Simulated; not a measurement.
Ribbons are cut from the relaxed SiC monolayer (P-6m2, bond 1.79 Å, gap on the mesh 2.54 eV); N counts dimer lines (armchair) or zigzag chains, and the edge energy is per length, the mean of both edges over the sheet.

Theory: DFT PBE, scalar-relativistic, plane waves, PAW.

Plane waves to 420 eV, a k mesh through Γ of 1×1×17 on the computed 8-atom cell and Gaussian smearing (0.05 eV); collinear spin from starting moments 1 0 0 1 1 0 0 1 μB.

Start (zigzag, N = 4, edge spins started parallel):

```
CELL_PARAMETERS angstrom
17.90000 0.00000 0.00000
0.00000 9.30000 0.00000
0.00000 0.00000 3.09660
ATOMIC_POSITIONS crystal
Si 0.30024 0.50000 0.50000
Si 0.45006 0.50000 0.00000
Si 0.59988 0.50000 0.50000
Si 0.74970 0.50000 0.00000
C 0.25030 0.50000 0.00000
C 0.40012 0.50000 0.50000
C 0.54994 0.50000 0.00000
C 0.69976 0.50000 0.50000
```

Problem. Relax it.

Solution. The free energy falls by 13 meV/atom.

| Property | Result |
| --- | --- |
| edge energy (eV/Å) | 0.768 |
| period (Å) | 3.127 |
| gap on the mesh (eV) | 0.05 |
| size of the moment (μB per cell) | 2.00 |

Relaxed structure:
```xyz
8
Lattice="17.9000 0.0000 0.0000 0.0000 9.3000 0.0000 0.0000 0.0000 3.1271" Properties=species:S:1:pos:R:3 pbc="T T T"
Si    5.3464    4.6500    1.5636
Si    8.0331    4.6500    0.0000
Si   10.7124    4.6500    1.5636
Si   13.4220    4.6500    0.0000
C     4.5692    4.6500    0.0000
C     7.1636    4.6500    1.5636
C     9.8359    4.6500    0.0000
C    12.5174    4.6500    1.5636
```

An odd mesh misses points on the zone edge, so a gap read on it can be too wide.

Gaps under about 0.2 eV rest on few k points and may close between them.

It took 100 s on 4 threads of Intel(R) Xeon(R) Platinum 8259CL CPU @ 2.50GHz (Skylake/Cascade Lake) (shared host), peak memory 0.95 GiB.